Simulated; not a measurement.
The calculation used DFT PBE, scalar-relativistic, plane waves, PAW. Settings: cutoff 420 eV, Γ-centred meshes spaced at most about 0.3 Å⁻¹, and about 0.25 Å⁻¹ or finer for metals (2π included), Gaussian smearing. No spin polarisation.

Temperature and zero-point effects are left out.

Two forms of Al2B2As were relaxed alike.

1. Space group Cm (No. 8), monoclinic, a = 7.008 Å, b = 3.363 Å, c = 6.135 Å, β = 99.9°. Around Al on its first site lie 4 B at 2.17–2.30 Å, 1 As at 2.61 Å, 3 Al at 2.68–2.77 Å and 2 As at 3.10 Å; Al on its second site has 3 B at 2.20–2.21 Å, 1 B at 2.35 Å, 3 Al at 2.68–2.77 Å, 2 As at 3.05 Å, 2 Al at 3.36 Å and 1 As at 3.70 Å; around B on its first site lie 1 As at 2.05 Å and 4 Al at 2.17–2.21 Å; around B on its second site lie 2 As at 2.13 Å and 4 Al at 2.20–2.35 Å; around As lie 3 B at 2.05–2.13 Å and 1 Al at 2.61 Å.

2. Space group P4/mmm (No. 123), tetragonal, a = 3.549 Å, c = 5.767 Å. Al on its first site is surrounded by 8 B at 2.62 Å and 2 As at 2.88 Å; Al on its second site is surrounded by 2 B at 2.12 Å and 4 As at 2.51 Å; B has 1 B at 1.53 Å, 1 Al at 2.12 Å and 4 Al at 2.62 Å; around As lie 4 Al at 2.51 Å and 2 Al at 2.88 Å.

Problem. Which is lower in energy, and by how much?

Solution. Cell 1 is lower, by 201 meV/atom. Cell 1 has space group Cm (No. 8), 14.2 Å³/atom and no gap on its mesh; cell 2 has space group P4/mmm (No. 123), 14.5 Å³/atom and no gap. Counting As or B atoms around Al (for each partner element, those within 1.25 times its shortest distance or 1.15 times the sum of covalent radii, where it is the nearest in units of that sum or under 1.3; a plus sign parts groups by distance over the sum of covalent radii; the shortest distance is added where it exceeds 1.18 times the sum of covalent radii; a slash parts the counts of unlike sites), cell 1 has Al 5+2/6+1 and cell 2 has Al 6/10 from 2.6 Å. Cell 2 holds B–B pairs (shortest 1.53 Å); in cell 1 the shortest B–B distance is 3.36 Å. Even the lower one lies +0.32 eV/atom against the reference forms of the elements (uncorrected), so neither is stable at this level. Origin: cell 1, invented, then shaken at random and relaxed again; cell 2, invented. The lowest form computed isn't among them: it has space group Cmmm (No. 65), 12.8 Å³/atom and lies 67 meV/atom below the best shown.

Cells relaxed within their symmetry can be saddle points. Some types were kept out of the candidates beforehand, so the set may lack a known form.
